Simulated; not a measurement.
# Mg2Ge: a single-point run

Aim: a sound single-point run of Mg2Ge. The structure is shown as the input types it.

Program: an electronic-structure code. Level of theory: density functional or hybrid calculation with the settings of its input, plane waves (as first typed). These are calculated values, not measurements.

## (1) The starting structure

Symmetry: Fm-3m, No. 225, cubic system. Conventional cell: a = 6.366 Å, b = 6.366 Å, c = 6.366 Å, α = 90.00°, β = 90.00°, γ = 90.00°. Ge (site symmetry m-3m) is surrounded by 8 Mg at 2.76 Å. Mg (site symmetry -43m) has 4 Ge at 2.76 Å as nearest neighbours.

As a file:

```
Ge Mg
1.0
     0.00000    3.18310    3.18310
     3.18310    0.00000    3.18310
     3.18310    3.18310    0.00000
Ge Mg
1 2
Direct
  0.00000 0.00000 0.00000
  0.25000 0.25000 0.25000
  0.75000 0.75000 0.75000
```

## (2) Input and run

input.yaml

```yaml
crystal:
  lattice:
    - [0.0, 3.183101237, 3.183101237]
    - [3.183101237, 0.0, 3.183101237]
    - [3.183101237, 3.183101237, 0.0]
  atoms:
    - { symbol: Ge, position: [0.0, 0.0, 0.0] }
    - { symbol: Mg, position: [0.25, 0.25, 0.25] }
    - { symbol: Mg, position: [0.75, 0.75, 0.75] }
kpoints:
  mp_grid: { grid: [2, 4, 6] }
hamiltonian:
  xc: pbe
scf:
  occupations: { method: fermi_dirac, width: 0.02 }
  n_extra_bands: 4
output:
  forces: true
  stress: true
  eigenvalues: true
```

Launch:

```console
dft run input.yaml --threads 4 --pin off --max-ram 3686MiB --backend cpu --events-out ev --progress --plain --runs-dir out
```

**Question.** How will this run end, and is anything wrong with its input?

This run ends as converged, with warnings (symmetry narrowed by mesh). Its log warns: «crystal.symmetry: narrowed to the stabiliser of the k-point mesh — unitary ops 48 → 4; excluded 44 operations that carry a point of the 2×4×6 mesh (shift [0, 0 ...»

The suspect setting: kpoints.mp_grid.grid is [2, 4, 6]. The mesh doesn't respect the lattice's symmetry: fewer operations survive, and spurious anisotropy appears.

Run again and compare: set kpoints.mp_grid.grid to [6, 6, 6].

The run behind this (3 atoms in its input) took 1.7 s of wall time on 4 threads (processor not recorded). The program was a development build.
